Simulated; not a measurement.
Ga-71 NMR of the central transition in Ga2Se3

Cell: a structure deposited in the COD, ions relaxed with PBE at fixed cell.

```cif
data_Ga2Se3
_symmetry_space_group_name_H-M 'Cc'
_symmetry_Int_Tables_number 9
_cell_length_a 6.6600
_cell_length_b 11.6500
_cell_length_c 6.6600
_cell_angle_alpha 90.000
_cell_angle_beta 108.120
_cell_angle_gamma 90.000
loop_
_atom_site_label
_atom_site_type_symbol
_atom_site_symmetry_multiplicity
_atom_site_Wyckoff_symbol
_atom_site_fract_x
_atom_site_fract_y
_atom_site_fract_z
Ga1 Ga 4 a 0.5298 0.2524 0.0048
Ga3 Ga 4 a 0.4996 0.9144 0.0017
Se5 Se 4 a 0.6396 0.7362 0.8940
Se7 Se 4 a 0.6722 0.0783 0.8880
Se9 Se 4 a 0.1290 0.9199 0.8591
```

One atom of each set is listed; the run and its k-mesh use a cell of 10 atoms with edges of 6.71, 6.71, 6.66 Å.

All values are calculated (DFT, r2SCAN, plane waves and PAW, scalar-relativistic, 500 eV cutoff, Γ-centred 8×8×7 k-points, Fermi–Dirac smearing 0.02 eV), not measured.

Ga-71 has I = 3/2 and Q = 107.0 mb (Pyykkö 2018); at 28.2 T its Larmor frequency is ν₀ = 367.2 MHz. Only the quadrupole interaction is simulated: positions count from each site's isotropic chemical shift, and J coupling is left out, as are shift anisotropy and dipolar coupling, which fast spinning averages.

The Ga sites: Ga1 (2 atoms; 4 Se at 2.36–2.48 Å); Ga3 (2 atoms; 4 Se at 2.35–2.47 Å).

Fitted components of the simulated spectrum:

```json
{"component": "A", "|C_Q| (MHz)": "12.1", "η": "0.34"}
{"component": "B", "|C_Q| (MHz)": "13.8", "η": "0.18"}
```

**Question.** Which site most likely gives which component?

**Answer.** By the calculation, A is Ga1, B is Ga3. At Ga1 and Ga3 V_zz points along its shortest bond, to Se (within 4°) in each case. Like point charges on the first shell alone (each adding as 1/d³) would give the same order.

The largest force is 0.4 eV/Å, so the atoms aren't at the calculated equilibrium and relaxing them would move these values.

Hardware: 4 threads of AMD EPYC 9R14 (Zen 4) (x86_64; 16 cores open to the job, memory cap 8.0 GiB, no GPU), a shared host with a load of 0.2 a core. Wall time 92 s, CPU time 5.9 min, peak memory 2.9 GiB.
